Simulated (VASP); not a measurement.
Crystal: ZnAg2SnS4.

```xyz
8
Lattice="-2.7936 2.7936 5.5776 2.7936 -2.7936 5.5776 2.7936 2.7936 -5.5776" Properties=species:S:1:pos:R:3 pbc="T T T"
Zn    2.7936    0.0000    2.7888
Ag    0.0000    0.0000    0.0000
Ag    0.0000    2.7936    2.7888
Sn    0.0000    0.0000    5.5776
S     4.2251    1.3599    1.4302
S     1.3599    1.3622   -1.4302
S    -1.4315    1.4337    7.0078
S     1.4337    1.4315    4.1474
```

The cell was built by a generator and needn't be a form met in nature.

- Program: VASP 6.6.1
- Task: relaxation of cell and atoms
- Functional: PBEsol
- Potentials or basis: VASP PAW PBE potentials, release 64 (Zn, Ag, Sn_d, S)
- Cutoff: 600 eV
- k mesh: 8 × 8 × 8
- Occupations: gaussian, width 0.03 eV
- Spin: no spin polarisation

At the start: pressure 1.7 GPa; volume 21.76 Å³/atom.

How do energy, volume and symmetry change on relaxing?

Over 11 steps the energy falls by 46.2 meV/atom and the volume is 22.28 Å³/atom (+2.4 %); space group I-4 (No. 82, to 0.05 Å).

The path:
| step | energy change (eV) | largest force (eV/Å) | pressure (GPa) | volume (Å³) |
| --- | --- | --- | --- | --- |
| 1 | 0.0000 | 1.2421 | 1.65 | 174.12 |
| 2 | -0.2420 | 0.6779 | -0.81 | 179.84 |
| 3 | -0.2884 | 0.3521 | -2.11 | 183.80 |
| 4 | -0.3540 | 0.1170 | 0.51 | 177.17 |
| 5 | -0.3562 | 0.0686 | 0.09 | 178.14 |
| 6 | -0.3610 | 0.0322 | 0.06 | 178.19 |
| 7 | -0.3667 | 0.0868 | -0.05 | 178.30 |
| 8 | -0.3688 | 0.0287 | 0.07 | 178.02 |
| 9 | -0.3691 | 0.0158 | 0.14 | 177.90 |
| 10 | -0.3689 | 0.0149 | -0.20 | 178.73 |
| 11 | -0.3692 | 0.0086 | -0.01 | 178.23 |

Final structure:
```cif
data_structure
_symmetry_space_group_name_H-M 'P 1'
_symmetry_Int_Tables_number 1
_cell_length_a 6.7905
_cell_length_b 6.7905
_cell_length_c 6.7905
_cell_angle_alpha 130.229
_cell_angle_beta 130.229
_cell_angle_gamma 73.041
_cell_volume 178.23
loop_
_atom_site_label
_atom_site_type_symbol
_atom_site_fract_x
_atom_site_fract_y
_atom_site_fract_z
_atom_site_occupancy
Zn1 Zn 0.25000 0.75000 0.50000 1
Ag1 Ag 0.00000 0.00000 0.00000 1
Ag2 Ag 0.75000 0.25000 0.50000 1
Sn1 Sn 0.50000 0.50000 0.00000 1
S1 S 0.37210 0.86028 0.97406 1
S2 S 0.13972 0.11378 0.51181 1
S3 S 0.88622 0.39803 0.02594 1
S4 S 0.60197 0.62790 0.48819 1
```

Caveat: the PAW data sets were made with another functional, which shifts forces and pressure a little.

The PBEsol cell relaxation behind this (8 atoms in its input) needed 59 min on one NVIDIA H100 GPU, with one MPI rank of AMD EPYC 7R13 (Zen 3). Command: `mpirun -np 1 vasp_std > vasp.out`. The host and GPU were shared with other jobs.
